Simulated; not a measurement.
The calculation used DFT PBE, scalar-relativistic, plane waves, PAW, and for the lanthanide a 4f-in-core norm-conserving potential. Settings: cutoff 660 eV, Γ-centred meshes spaced at most about 0.3 Å⁻¹, and about 0.25 Å⁻¹ or finer for metals (2π included), Gaussian smearing. No spin polarisation.

These are static total energies at zero pressure.

Compare these two cells of NdAs, each relaxed at this level.

A.

```
CELL_PARAMETERS angstrom
3.67861 0.00000 0.00000
0.00000 3.67861 0.00000
0.00000 0.00000 3.67861
ATOMIC_POSITIONS crystal
Nd 0.50000 0.50000 0.50000
As 0.00000 0.00000 0.00000
```

B.

```
CELL_PARAMETERS angstrom
2.01770 -5.80093 0.00000
2.01770 5.80093 0.00000
0.00000 0.00000 4.49781
ATOMIC_POSITIONS crystal
Nd 0.87282 0.12718 0.25000
Nd 0.12718 0.87282 0.75000
As 0.61737 0.38263 0.25000
As 0.38263 0.61737 0.75000
```

Question: Which is lower in energy, and by how much?

Answer: B is lower, by 243 meV/atom. A has the caesium chloride type, space group Pm-3m (No. 221), 24.9 Å³/atom and no gap on its mesh; B has space group Cmcm (No. 63), 26.3 Å³/atom and no gap. Counting As atoms around Nd (those within 1.25 times the shortest such distance or 1.15 times the sum of covalent radii, 1.27 where that leaves under three; a plus sign parts nearer from farther groups), A has Nd 8 and B has Nd 5+2. The lower one is the more open, so pressure narrows the difference. Origin: A, invented, matching a Materials Project cell; B, invented. The lowest form computed isn't among them: it has the rock salt type, space group Fm-3m (No. 225), 27.4 Å³/atom, is reached from a cell as deposited in COD and lies 203 meV/atom below the best shown.

Cells relaxed within their symmetry can be saddle points. Some structure types and database cells were kept out of the candidates from the start, so a known form may be missing.

The lanthanide is trivalent by construction, without f bands, f moments or other valences.
